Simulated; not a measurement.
input.yaml

```yaml
crystal:
  lattice:
    - [0.0, 1.9696863875, 1.9696863875]
    - [1.9696863875, 0.0, 1.9696863875]
    - [1.9696863875, 1.9696863875, 0.0]
  atoms:
    - { symbol: W, position: [0.0, 0.0, 0.0] }
hamiltonian:
  xc: revpbe
  pseudopotentials:
    kind: paw
    paw:
      W: "pseudopotentials/W.paw"
basis:
  ecutwfc: 420
  fft_grid_basis: typed
kpoints:
  mp_grid: { grid: [15, 15, 15], shift: [0, 0, 0] }
magnetization:
  spin_polarized: false
scf:
  occupations: { method: fermi_dirac, width: 0.1 }
  lower_state_search: "off"
output:
  stress: true
```

and its output:

```
Engine: dft, x86_64-unknown-linux-gnu
Pseudopotentials: kind: paw
Pseudopotential: W, paw, valence charge 14, recommended cutoff 420 eV (normal) 
Functional definition: revPBE
  parameter kappa = 1.245
  parameter beta = 0.06672455060314922
  exchange = pbe_x(kappa = kappa, mu = beta*pi^2/3)
  correlation = pbe_c(beta = beta)
Crystal: 1 atoms, lattice volume = 15.283 Å³
Basis set: ecut = 420 eV, 307 PW (Γ)
Bands: 11, of which v1, the nominal top of the filled ones, is band 7 counted from 1 (6 counted from 0)
Symmetry: 48 space group operations
Space group: Fm-3m (ITA 225), of the structure as read, at distance tolerance 2.5e-5 Å
k-points: 120 of 3375
Non-local potential: W, projectors of the file, l = 0: 3, l = 1: 2, l = 2: 2, l = 3: 1
PAW form: soft (Blöchl's): semilocal exchange-correlation on the pseudo side does not see the compensation charge
PAW frozen core: W, regenerated for the run's functional, and the local potential with it (the file was generated under x = pbe(κ = 0.804, μ = 0.2195149727645171), c = pbe(β = 0.06672455060314922))
PAW one-centre angular grid: W, 590 points (default); XC on 64 Gauss nodes
Initial density: superposition of atomic densities (neutral atoms: chi_scale 0, normalization atom), corrected by the library's trained network
Initial wavefunctions: pseudopotential atomic-orbital guess
Functional: x = revpbe(κ = 1.245, μ = 0.2195149727645171), c = pbe(β = 0.06672455060314922)
SCF iter   1: F=—  HF=-10393.324942 eV  |F-HF|=—  |Δ(HF+E_count)|=         —  Δρ=3.58e-3  dr2=1.93e-3  ethr=1.77e-3  ⟨swp⟩=5.0  Hψ=7042  notcnv=0
SCF iter   2: F=—  HF=-10393.323919 eV  |F-HF|=—  |Δ(HF+E_count)|=   1.02e-3  Δρ=9.80e-4  dr2=8.69e-5  ethr=1.38e-5  ⟨swp⟩=2.4  Hψ=2671  notcnv=0
SCF iter   3: F=—  HF=-10393.323927 eV  |F-HF|=—  |Δ(HF+E_count)|=   8.96e-6  Δρ=3.00e-4  dr2=3.47e-6  ethr=6.21e-7  ⟨swp⟩=3.0  Hψ=2114  notcnv=0
SCF iter   4: F=—  HF=-10393.323932 eV  |F-HF|=—  |Δ(HF+E_count)|=   4.65e-6  Δρ=3.57e-5  dr2=1.32e-7  ethr=2.48e-8  ⟨swp⟩=2.8  Hψ=2022  notcnv=0
iter 5 did not close the SCF: its close was put off for the readings that it lacked (scf_convergence_deferred on its scf_iter line)
SCF iter   5: F=-10393.323932 eV  HF=-10393.323932 eV  |F-HF|=5.17e-10  |Δ(HF+E_count)|=   6.41e-8  Δρ=4.75e-6  dr2=8.40e-10  ethr=9.45e-10  ⟨swp⟩=2.0  Hψ=1997  notcnv=0
SCF iter   6: F=-10393.323932 eV  HF=-10393.323932 eV  |F-HF|=7.28e-12  |Δ(HF+E_count)|=  7.46e-10  Δρ=3.22e-7  dr2=1.09e-11  ethr=6.00e-12  ⟨swp⟩=1.2  Hψ=3899  notcnv=0
SCF 1 converged in 6 iterations: F = -10393.323932 eV  dr2 = 1.09e-11
SCF converged after 6 iterations
Free energy (F): -10393.323932 eV
Harris-Foulkes:  -10393.323932 eV  (|F-HF|=7.28e-12)
Internal energy: -10393.289779 eV  (E = F + TS)
E sigma→0 (E₀):  -10393.306856 eV
Entropy (-TS):   -0.034153 eV (-34.153 meV/atom)
Fermi energy:    23.157456 eV
--- Per-component energies (eV) ---
  E_band       = -66.194775
  E_kinetic    = 452.958753
  E_local      = -574.423031  (includes V_loc(G=0)·N_el)
  E_nonlocal   = 0.634906
  E_hartree    = 209.545996
  E_xc         = -267.970304
  E_vxc        = -239.791380  (∫ρ·V_xc dr)
  E_paw        = -8571.630586  (= ΣΔE_a)
  E_vpaw       = -124.665865  (= ΣTr[D̂ρ^β])
  E_aug_tail   = -0.000062  (compensation charges beyond the density's cutoff)
  E_ewald      = -1642.392948
  E_core_change = -0.012503  (= ΣΔE_core)
  E_smearing   = -0.034153  (= −TS)
  E_closure    = 0.000000  (closes the sum)
  Σ components = -10393.323932   (vs F -10393.323932, Δ=0.00e0)
--- Stress (GPa, compression-positive) ---
       26.836534       0.000000       0.000000
        0.000000      26.836534      -0.000000
        0.000000      -0.000000      26.836534
  P = ⅓ Tr σ = 26.8365 GPa (268.365 kbar)
```

Launched by

```sh
dft run input.yaml --threads 2 --pin off --max-ram 5120MiB --backend cpu --events-out ev --progress --plain --runs-dir out
```

On 2 threads of Intel(R) Xeon(R) 6975P-C (Granite Rapids) (shared host) this took about 0.54 s of wall time and 0.83 s of CPU time.
